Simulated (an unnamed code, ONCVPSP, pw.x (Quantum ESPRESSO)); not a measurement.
# cobalt: does the ONCV potential hold in the solid?

cobalt, optimised norm-conserving Vanderbilt (ONCV), made with ONCVPSP 4.0.1.1 (patched build) (PBE, scalar-relativistic). Core [Ne], reference 3s2 3p6 3d7 4s2. Waves: 3s+4s: rc 1.30 bohr, ncon 3, nbas 6, qcut 9.7 1/bohr, 3 projectors, debl 1.5 Ha; 3p: rc 1.05 bohr, ncon 4, nbas 8, qcut 10.4 1/bohr, 2 projectors, debl 2.9 Ha; 3d: rc 1.70 bohr, ncon 3, nbas 7, qcut 9.4 1/bohr, 1 projector; f scattering state at 0.09 Ha: rc 1.05 bohr, ncon 4, nbas 9, qcut 12.1 1/bohr, local. Local part: the f channel. Core correction: Teter function, fcfact 5.5, rcfact 1.6.

Atomic tests: cutoffs needed: 37 Ha and 43 Ha (the cutoffs (Ha) at which the residual kinetic energy of the hardest occupied pseudo-wave falls to 1 and 0.1 mHa per electron); ghost test: no bound ghost flagged; GHOST(+) flags only above 600 eV; largest excitation error: +66 meV (all-electron minus pseudo) for 3s2 3p6 3d8 4s0, out of 4 test configurations.

Crystal test: fcc Co in pw.x 7.5, no spin, 16³ k-points, Fermi–Dirac smearing 0.01 Ry, cutoffs 100/400 Ry. The reference is all-electron LAPW (unnamed code) with the same functional, mesh and smearing; V0 and B0 come from Birch–Murnaghan fits to the pressures at five volumes. Errors are pseudo minus all-electron; Δ is the rms difference of the E(V) curves that follow from these fits, minima aligned, over ±6 % about the mean V0. Mesh and smearing are coarse, so the numbers serve the comparison and aren't converged zero-temperature values; the lattice is a test structure that the element need not adopt. Spin polarisation and strong correlation are left out, which matters for this element.

| V (Å³/atom) | P all-electron (GPa) | P pseudo (GPa) |
| --- | --- | --- |
| 9.863 | 13.76 | 16.09 |
| 10.122 | 6.11 | 8.22 |
| 10.382 | -0.50 | 1.41 |
| 10.642 | -6.23 | -4.50 |
| 10.901 | -11.17 | -9.60 |

All-electron: a0 = 3.461 Å (V0 = 10.36 Å³/atom), B0 = 248.3 GPa.

Pseudopotential: mean pressure error (GPa): +1.93; a0 (Å): 3.469; a0 error (%): +0.26; B0 error (%): -0.7; Δ (meV/atom): 4.3.

Problem. At the middle volume, how do free energy and pressure move when the wave cutoff is lowered (ecutrho kept at four times it)?

Solution.

| cutoff (Ry) | shift of F (meV/atom) | shift of P (GPa) |
| --- | --- | --- |
| 45 | +22425.6 | -1411.53 |
| 60 | +2320.5 | -235.31 |
| 80 | +65.8 | -10.18 |

The run at the middle volume (145 k-points, 6 iterations) took about 47 s on one core of a shared host (Neoverse-N1, 64 threads, 124 GiB, load 56).
